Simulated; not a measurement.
The calculation used DFT PBE, scalar-relativistic, plane waves, PAW. All cells share a 420 eV cutoff and Γ-centred k meshes spaced at most about 0.3 Å⁻¹ (about 0.25 or finer for metals, 2π included). No spin polarisation.

All energies are static (0 K, no zero-point motion).

Two forms of In2Te2O were relaxed alike.

A.

```
CELL_PARAMETERS angstrom
3.94748 0.00000 0.00000
0.00000 3.94748 0.00000
0.00000 0.00000 17.06089
ATOMIC_POSITIONS crystal
In 0.50000 0.00000 0.66590
In 0.00000 0.50000 0.93853
In 0.50000 0.00000 0.06147
In 0.00000 0.50000 0.33410
Te 0.50000 0.00000 0.83230
Te 0.00000 0.50000 0.60328
Te 0.00000 0.50000 0.16770
Te 0.50000 0.00000 0.39672
O 0.50000 0.50000 0.00000
O 0.00000 0.00000 0.00000
```

B.

```
CELL_PARAMETERS angstrom
6.21361 -3.77068 0.00000
6.21361 3.77068 0.00000
0.00000 0.00000 7.17347
ATOMIC_POSITIONS crystal
In 0.31174 0.97566 0.22115
In 0.02434 0.68826 0.22115
In 0.97566 0.31174 0.72115
In 0.68826 0.02434 0.72115
Te 0.94574 0.35331 0.31954
Te 0.64669 0.05426 0.31954
Te 0.05426 0.64669 0.81954
Te 0.35331 0.94574 0.81954
O 0.25682 0.74318 0.31562
O 0.74318 0.25682 0.81562
```

Task: Which would you expect to be lower, and how large is the difference?

Result: B is lower, by 49 meV/atom. A has space group P4/nmm (No. 129), 26.6 Å³/atom and no gap on its mesh; B has space group Cmc2_1 (No. 36), 33.6 Å³/atom and a gap of 1.20 eV. Counting O or Te atoms around In (for each partner element, those within 1.25 times its shortest distance or 1.15 times the sum of covalent radii, where it is the nearest in units of that sum or under 1.3; a plus sign parts groups by distance over the sum of covalent radii; a slash parts the counts of unlike sites), A has In 5/8+1 and B has In 4. Both come from invented guesses. The lowest form computed isn't among them: it has space group P-3m1 (No. 164), 35.8 Å³/atom and lies 15 meV/atom below the best shown.

Weakly bound directions are ill-defined at this level, which has no dispersion term (P4/nmm), and this can change margins and order among such cells. Spin–orbit coupling, which can matter for Te, is left out. Kohn–Sham gaps at this level usually fall short of measured ones. The missing spin–orbit coupling can work the other way here. Cells relaxed within their symmetry can be saddle points. Some types were kept out of the candidates beforehand, so the set may lack a known form.
